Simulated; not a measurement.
# CmSb (rocksalt): response to moved atoms and strain

How does CmSb (rocksalt) push back when it is distorted? Each run changes the relaxed cell in one way. This structure was made by substitution into a known type, so it needn't be the compound's stable form.

Program: an electronic-structure code. Level of theory: DFT r²SCAN, scalar-relativistic, plane waves, PAW. These are calculated values, not measurements.

3 further runs of the same task are left out: 2 that didn't finish, 1 set aside as unsound or not needed.

## 1. The starting structure

It takes space group Fm-3m (No. 225, cubic). Conventional cell: a = 6.322 Å, b = 6.322 Å, c = 6.322 Å, α = 90.00°, β = 90.00°, γ = 90.00°. Cm (site symmetry m-3m) is surrounded by 6 Sb at 3.16 Å. Sb (site symmetry m-3m) is surrounded by 6 Cm at 3.16 Å.

Coordinates:

```cif
data_structure
_symmetry_space_group_name_H-M 'Fm-3m'
_symmetry_Int_Tables_number 225
_cell_length_a 6.3216
_cell_length_b 6.3216
_cell_length_c 6.3216
_cell_angle_alpha 90.000
_cell_angle_beta 90.000
_cell_angle_gamma 90.000
_cell_volume 252.63
loop_
_atom_site_label
_atom_site_type_symbol
_atom_site_symmetry_multiplicity
_atom_site_Wyckoff_symbol
_atom_site_fract_x
_atom_site_fract_y
_atom_site_fract_z
_atom_site_occupancy
Cm1 Cm 4 b 0.50000 0.00000 0.00000 1
Sb1 Sb 4 a 0.00000 0.00000 0.00000 1
```

This cell comes from an earlier session at r²SCAN: 31.579 Å³/atom at 0.07 GPa, on a 10×10×10 mesh.

The changes: atom 1 (Cm) moved 0.02 Å along z; strain e6 = +0.02, atoms carried along; all atoms moved at random (σ = 0.06 Å), cell strained at random (1 %).

## 2. Atom 1 (Cm) moved 0.02 Å along z

The input, input.yaml:

```yaml
crystal:
  lattice:
    - [0.0, 3.1608154086, 3.1608154086]
    - [3.1608154086, 0.0, 3.1608154086]
    - [3.1608154086, 3.1608154086, 0.0]
  atoms:
    - { symbol: Cm, position: [0.5031637406, 0.5031637406, 0.4968362594], spin: 7.58 }
    - { symbol: Sb, position: [0.0, 0.0, 0.0] }
basis:
  ecutwfc: 500
  ecutrho_ratio: 4
kpoints:
  mp_grid: { grid: [10, 10, 10] }
hamiltonian:
  xc: r2scan
scf:
  occupations: { method: gaussian, width: 0.05 }
output:
  forces: true
  stress: true
  eigenvalues: true
  populations: true
  write_density: true
  write_potential: true
  elf: true
  volumetric_format: npy
magnetization:
  spin_polarized: true
checkpoint:
  read: start.run
  write: ck
  compress: false
  write_wavefunctions: false
  write_every: 100000
```

start.run holds the converged state of the cell before the atoms were moved.

Command:

```
$ dft run input.yaml --threads 2 --pin off --max-ram 3072MiB --backend cpu --events-out ev --progress --plain --runs-dir out
```

The program printed (excerpt; [...] marks lines left out):

```text
Warning: checkpoint.read: the run can stay near the saved state's solution: 1 site(s) moved relative to the saved geometry (max |Δs| = 3.164e-3 fractional); the SCF starts from the saved state under `checkpoint.density_extrapolation: transplant`, in force with no word given. A run without [...]
Warning: RAYON_NUM_THREADS=2 ignored (pool sized by the plan → 2); use --threads N
Cm: projections on atomic orbitals take those of the free atom [Xe 4f14 5d10] 5f7 6s2 6p6 6d1 7s2, of charge +0.00 (hamiltonian.pseudopotentials.projection_atoms); the dataset's partial waves leave at most 1.5e-4 of an orbital's norm unspanned inside its sphere
[...]
Pseudopotentials: kind: paw
Pseudopotential: Cm, paw, valence charge 18, recommended cutoff 500 eV (meta_gga), Cm.paw
Pseudopotential: Sb, paw, valence charge 15, recommended cutoff 500 eV (meta_gga), Sb.paw
Functional definition: r2SCAN
[...]
Crystal: 2 atoms, lattice volume = 63.158 Å³
Basis set: ecut = 500 eV, 1639 PW (Γ), exchange–correlation on 144×144×144 points (64 copies of the dense FFT grid, shifted against one another)
Bands: 25, of which v1, the nominal top of the filled ones, is band 17 counted from 1 (16 counted from 0)
Symmetry: 8 space group operations
Space group: I4mm (ITA 107), of the structure as read, at distance tolerance 4.0e-5 Å
Magnetic group: BNS 107.227 (UNI 887), of the structure as read, at distance tolerance 4.0e-5 Å
k-points: 102 of 1000 (time reversal used)
[...]
Starting moments: Σ|m| = 7.58 μB on 1 of 2 sites; this step starts from the density that it was given
[...]
SCF iter   1: F=—  HF=-22700.940275 eV  |F-HF|=—  |Δ(HF+E_count)|=         —  Δρ=5.39e-3 (↑5.33e-3 ↓5.39e-3)  dr2=1.12e-3  dr2_τ=2.45e-3  dr2_m=1.64e-2  M=7.000 μB ∫|m|=7.253 μB  β_m=1.20  ethr=3.60e-6  ⟨swp⟩=2.6  Hψ=33481  notcnv=0
[...]
SCF iter   7: F=-22700.975852 eV  HF=-22700.975852 eV  |F-HF|=4.75e-9  |Δ(HF+E_count)|=   7.57e-8  Δρ=3.53e-6 (↑3.18e-6 ↓3.53e-6)  dr2=1.06e-8  dr2_τ=1.65e-10  dr2_m=2.84e-10  M=7.000 μB ∫|m|=7.253 μB  ethr=3.03e-10  ⟨swp⟩=8.5  Hψ=27176  notcnv=0
[...]
this state was not tested for a lower state beside it, because the mixer in use, unlike msr1, does not test its closes by its own steps (another_mixer; see scf.mixing.algorithm and scf.lower_state_search)
SCF converged after 7 iterations
Magnetization: 6.9996 μB (19.9998 up, 13.0002 down)
Absolute magnetization: 7.2557 μB (∫|ρ↑−ρ↓|, with the PAW one-centre terms)
Spin contamination: 0.0470 ħ² per cell (⟨S²⟩ above its minimum at these occupations)
Per-site moments (μB) at R_I (Å): [(6.882808807303538, 1.2955863560167329), (-0.11398557536018368, 1.2955863560167329)]
Free energy (F): -22700.975852 eV
[...]
E sigma→0 (E₀):  -22700.975578 eV
Entropy (-TS):   -0.000548 eV (-0.274 meV/atom)
Fermi energy:    11.837456 eV
[...]
--- Forces (eV/Å), atoms counted from 1 ---
  atom   1  Cm     0.00000000     0.00000000    -0.08722795
  atom   2  Sb     0.00000000     0.00000000     0.08695691
[...]
--- Stress (GPa, compression-positive) ---
        0.066528       0.000000       0.000000
        0.000000       0.066528       0.000000
        0.000000       0.000000       0.093787
  P = ⅓ Tr σ = 0.0756 GPa (0.756 kbar)
--- Band table (eV; the first three rows and the last of 204) ---
[... band rows left out ...]
[...]
--- Löwdin populations: 2 sites ---
  site symbol       q [e]    m [muB]
     0     Cm     17.7270     7.1942
     1     Sb     15.2334    -0.2028
  spilling = 0.001202 (of n_electrons = 33.000000)
```

Caution: an open 5f shell can settle in several states, and this one may not be the lowest; without spin-orbit coupling the 5f moments are spin alone, and levels and order of states can change in kind; without a U or exact exchange such shells often come out falsely metallic.

It took 27 s on 2 threads of Intel Xeon 6975P-C (Granite Rapids), shared host; peak memory 0.84 GiB.

This gives: volume 31.579 Å³/atom, pressure 0.08 GPa, no gap, moments in the atoms' spheres Cm 6.88; Sb -0.11 μB.

Forces on the atoms, as numbers:

```
atom  x (eV/Å)  y (eV/Å)  z (eV/Å)
 Cm1     0.000     0.000    -0.087
 Sb2     0.000     0.000     0.087
```

The maps below are laid out on this run's own conventional cell (a, b, c = 4.470, 4.470, 6.322 Å).

Density in a lattice plane of the grid's cell (edges 4.47 and 6.32 Å, at 0.000 of the third edge), which holds Cm and Sb.

Values in e/Å³, 12 rows by 8 columns:
```
 5.29  1.43  0.32  0.11  0.06  0.11  0.32  1.43
 0.53  0.36  0.16  0.07  0.04  0.07  0.16  0.36
 0.23  0.17  0.08  0.04  0.03  0.04  0.08  0.17
 0.76  0.39  0.09  0.04  0.04  0.04  0.09  0.39
 4.98  2.27  0.31  0.07  0.06  0.07  0.31  2.27
13.25  4.79  0.59  0.09  0.07  0.09  0.59  4.79
 5.58  2.50  0.33  0.07  0.06  0.07  0.33  2.50
 0.90  0.45  0.10  0.04  0.04  0.04  0.10  0.45
 0.24  0.17  0.08  0.04  0.03  0.04  0.08  0.17
 0.53  0.36  0.16  0.07  0.04  0.07  0.16  0.36
 5.30  1.43  0.32  0.11  0.06  0.11  0.32  1.43
23.22  4.44  0.43  0.13  0.07  0.13  0.43  4.44
```
Columns run along the first of these edges and rows up along the second, over one cell in 8 and 12 even steps from the bottom left corner. Atoms in the plane (fractional): Cm at (0.00, 0.50), Sb at (0.00, 0.00).

ELF in the same plane.

Ten even steps from ' ' (0.00) to '@' (0.66):
```
    ::++##@@%%==::==%%@@##++::  
::--==**@@@@##--..--##@@@@**==--
++**##@@@@%%++::..::++%%@@@@##**
%%%%@@@@%%**--......--**%%@@@@%%
++++++==--::....  ....::--==++++
----::....    ......    ....::--
%%##++::..    ......    ..::++##
%%@@@@**::    ......    ::**@@%%
==**%%%%==......::......==%%%%**
..--##@@++......::......++@@##--
==++%%%%==......::......==%%%%++
%%%%@@##::    ......    ::##@@%%
%%%%**--..    ......    ..--**%%
==--::....    ......    ....::--
++++====--::....  ....::--====++
%%%%@@@@%%**--......--**%%@@@@%%
++**##@@@@%%++::..::++%%@@@@##**
::--==**@@@@##--..--##@@@@**==--
    ::++##@@%%==::==%%@@##++::  
    ..==##@@%%==::==%%@@##==..  
```
Columns run along the first of these edges and rows up along the second, over one cell in 16 and 20 even steps from the bottom left corner. Atoms in the plane (fractional): Cm at (0.00, 0.50), Sb at (0.00, 0.00).

Both are smooth fields of the valence electrons: close to the nuclei they are not physical.

Spin density (up less down) in a lattice plane of the grid's cell (edges 4.47 and 6.32 Å, at 0.000 of the third edge), which holds Cm and Sb.

Ten even steps from '0' (-0.01 e/Å³) to '9' (9.90 e/Å³):
```
0000000000000000
0000000000000000
0000000000000000
0000000000000000
0000000000000000
0000000000000000
0000000000000000
1100000000000001
6410000000000014
9720000000000027
6410000000000014
2100000000000001
0000000000000000
0000000000000000
0000000000000000
0000000000000000
0000000000000000
0000000000000000
0000000000000000
0000000000000000
```
Columns run along the first of these edges and rows up along the second, over one cell in 16 and 20 even steps from the bottom left corner. Atoms in the plane (fractional): Cm at (0.00, 0.50), Sb at (0.00, 0.00).

The highest ELF values outside the cores: 0.67 beside Sb, off the lines to its neighbours, 1.5 Å from Sb.

## 3. Strain e6 = +0.02, atoms carried along

The input, input.yaml:

```yaml
crystal:
  lattice:
    - [0.0316081541, 3.1608154086, 3.1608154086]
    - [3.1608154086, 0.0316081541, 3.1608154086]
    - [3.1924235627, 3.1924235627, 0.0]
  atoms:
    - { symbol: Cm, position: [0.5, 0.5, 0.5], spin: 7.58 }
    - { symbol: Sb, position: [0.0, 0.0, 0.0] }
basis:
  ecutwfc: 500
  ecutrho_ratio: 4
kpoints:
  mp_grid: { grid: [10, 10, 10] }
hamiltonian:
  xc: r2scan
scf:
  occupations: { method: gaussian, width: 0.05 }
output:
  forces: true
  stress: true
  eigenvalues: true
  populations: true
magnetization:
  spin_polarized: true
```

Command:

```
$ dft run input.yaml --threads 2 --pin off --max-ram 3072MiB --backend cpu --events-out ev --progress --plain --runs-dir out
```

The program printed (excerpt; [...] marks lines left out):

```text
Warning: RAYON_NUM_THREADS=2 ignored (pool sized by the plan → 2); use --threads N
Cm: projections on atomic orbitals take those of the free atom [Xe 4f14 5d10] 5f7 6s2 6p6 6d1 7s2, of charge +0.00 (hamiltonian.pseudopotentials.projection_atoms); the dataset's partial waves leave at most 1.5e-4 of an orbital's norm unspanned inside its sphere
[...]
[... 4 set-up lines as earlier in the session ...]
[...]
Crystal: 2 atoms, lattice volume = 63.152 Å³
Basis set: ecut = 500 eV, 1619 PW (Γ), exchange–correlation on 144×144×144 points (64 copies of the dense FFT grid, shifted against one another)
Bands: 25, of which v1, the nominal top of the filled ones, is band 17 counted from 1 (16 counted from 0)
[... 1 set-up line as earlier in the session ...]
[...]
Absolute magnetization: 7.2555 μB (∫|ρ↑−ρ↓|, with the PAW one-centre terms)
Spin contamination: 0.0466 ħ² per cell (⟨S²⟩ above its minimum at these occupations)
Per-site moments (μB) at R_I (Å): [(6.889004035181093, 1.3038363560475001), (-0.11466722004041091, 1.3038363560475001)]
Free energy (F): -22700.974860 eV
[...]
E sigma→0 (E₀):  -22700.974635 eV
Entropy (-TS):   -0.000449 eV (-0.224 meV/atom)
Fermi energy:    11.833767 eV
[...]
--- Forces (eV/Å), atoms counted from 1 ---
  atom   1  Cm     0.00000000     0.00000000     0.00000000
  atom   2  Sb     0.00000000     0.00000000     0.00000000
[...]
--- Stress (GPa, compression-positive) ---
        0.074052      -0.475470       0.000000
       -0.475470       0.074052      -0.000000
        0.000000      -0.000000       0.059430
  P = ⅓ Tr σ = 0.0692 GPa (0.692 kbar)
--- Band table (eV; the first three rows and the last of 342) ---
[... band rows left out ...]
[...]
--- Löwdin populations: 2 sites ---
  site symbol       q [e]    m [muB]
     0     Cm     17.7270     7.1942
     1     Sb     15.2334    -0.2027
  spilling = 0.001202 (of n_electrons = 33.000000)
```

Caution: an open 5f shell can settle in several states, and this one may not be the lowest; without spin-orbit coupling the 5f moments are spin alone, and levels and order of states can change in kind; without a U or exact exchange such shells often come out falsely metallic.

Wall time 35 s (2 threads of Intel Xeon 6975P-C (Granite Rapids), shared host); peak memory 1 GiB.

In short: volume 31.576 Å³/atom, pressure 0.07 GPa, a metal on this mesh, moments in the atoms' spheres Cm 6.89; Sb -0.11 μB.

## 4. All atoms moved at random (σ = 0.06 Å), cell strained at random (1 %)

The input, input.yaml:

```yaml
crystal:
  lattice:
    - [0.0093067876, 3.1352734476, 3.127335722]
    - [3.1683130867, 0.0069001594, 3.1297423502]
    - [3.1666161442, 3.1359831334, 0.0085971019]
  atoms:
    - { symbol: Cm, position: [0.4949031444, 0.5105691654, 0.5027182643], spin: 7.58 }
    - { symbol: Sb, position: [0.0050968556, -0.0105691654, -0.0027182643] }
basis:
  ecutwfc: 500
  ecutrho_ratio: 4
kpoints:
  mp_grid: { grid: [10, 10, 10] }
hamiltonian:
  xc: r2scan
scf:
  occupations: { method: gaussian, width: 0.05 }
output:
  forces: true
  stress: true
  eigenvalues: true
  populations: true
magnetization:
  spin_polarized: true
```

Command:

```
$ dft run input.yaml --threads 2 --pin off --max-ram 3072MiB --backend cpu --events-out ev --progress --plain --runs-dir out
```

The program printed (excerpt; [...] marks lines left out):

```text
Warning: RAYON_NUM_THREADS=2 ignored (pool sized by the plan → 2); use --threads N
Cm: projections on atomic orbitals take those of the free atom [Xe 4f14 5d10] 5f7 6s2 6p6 6d1 7s2, of charge +0.00 (hamiltonian.pseudopotentials.projection_atoms); the dataset's partial waves leave at most 1.5e-4 of an orbital's norm unspanned inside its sphere
[...]
[... 4 set-up lines as earlier in the session ...]
[...]
Crystal: 2 atoms, lattice volume = 61.900 Å³
Basis set: ecut = 500 eV, 1535 PW (Γ), exchange–correlation on 144×144×144 points (64 copies of the dense FFT grid, shifted against one another)
Bands: 25, of which v1, the nominal top of the filled ones, is band 17 counted from 1 (16 counted from 0)
Symmetry: 1 space group operations
[...]
Absolute magnetization: 7.2519 μB (∫|ρ↑−ρ↓|, with the PAW one-centre terms)
Spin contamination: 0.0464 ħ² per cell (⟨S²⟩ above its minimum at these occupations)
Per-site moments (μB) at R_I (Å): [(6.859022670996599, 1.2700498661180866), (-0.11063258172782814, 1.2700498661180866)]
Free energy (F): -22700.950364 eV
[...]
E sigma→0 (E₀):  -22700.950099 eV
Entropy (-TS):   -0.000530 eV (-0.265 meV/atom)
Fermi energy:    12.148474 eV
[...]
--- Forces (eV/Å), atoms counted from 1 ---
  atom   1  Cm    -0.36270288     0.06899977    -0.17358015
  atom   2  Sb     0.36269683    -0.06899887     0.17357740
[...]
--- Stress (GPa, compression-positive) ---
        0.765656      -0.020088      -0.161960
       -0.020088       1.628437      -0.030087
       -0.161960      -0.030087       2.078364
  P = ⅓ Tr σ = 1.4908 GPa (14.908 kbar)
--- Band table (eV; the first three rows and the last of 1008) ---
[... band rows left out ...]
[...]
--- Löwdin populations: 2 sites ---
  site symbol       q [e]    m [muB]
     0     Cm     17.7631     7.1932
     1     Sb     15.1978    -0.2026
  spilling = 0.001184 (of n_electrons = 33.000000)
```

Caution: an open 5f shell can settle in several states, and this one may not be the lowest; without spin-orbit coupling the 5f moments are spin alone, and levels and order of states can change in kind; without a U or exact exchange such shells often come out falsely metallic.

Wall time 2.7 min (2 threads of Intel Xeon 6975P-C (Granite Rapids), shared host); peak memory 1.9 GiB.

Result: volume 30.950 Å³/atom, pressure 1.49 GPa, no gap, moments in the atoms' spheres Cm 6.86; Sb -0.11 μB.

Forces on the atoms, as numbers:

```csv
atom,x (eV/Å),y (eV/Å),z (eV/Å)
Cm1,-0.363,0.069,-0.174
Sb2,0.363,-0.069,0.174
```

## 5. The distortions side by side

| change | change of free energy (meV/atom) | largest force (eV/Å) | largest change of stress (GPa) |
| --- | --- | --- | --- |
| atom 1 (Cm) moved 0.02 Å along z | 0.43 | 0.087 | 0.03 |
| strain e6 = +0.02, atoms carried along | 0.93 | 0.000 | 0.48 |
| all atoms moved at random (σ = 0.06 Å), cell strained at random (1 %) | 13.18 | 0.408 | 2.01 |

Moving atom 1 by 0.02 Å meets a restoring force of 0.087 eV/Å along the move, a force constant of about 4.4 eV/Å². The strain e6 = +0.02 changes that stress component by -0.48 GPa (compression positive), a ratio of 24 GPa; that is a secant over a finite strain with the atoms carried along, not the elastic constant. No change lowers the energy by more than 0.5 meV/atom; other distortions weren't tried. Spin–orbit coupling is left out, though the cell holds Cm; in elements this heavy it can shift levels and gaps by tenths of an eV.
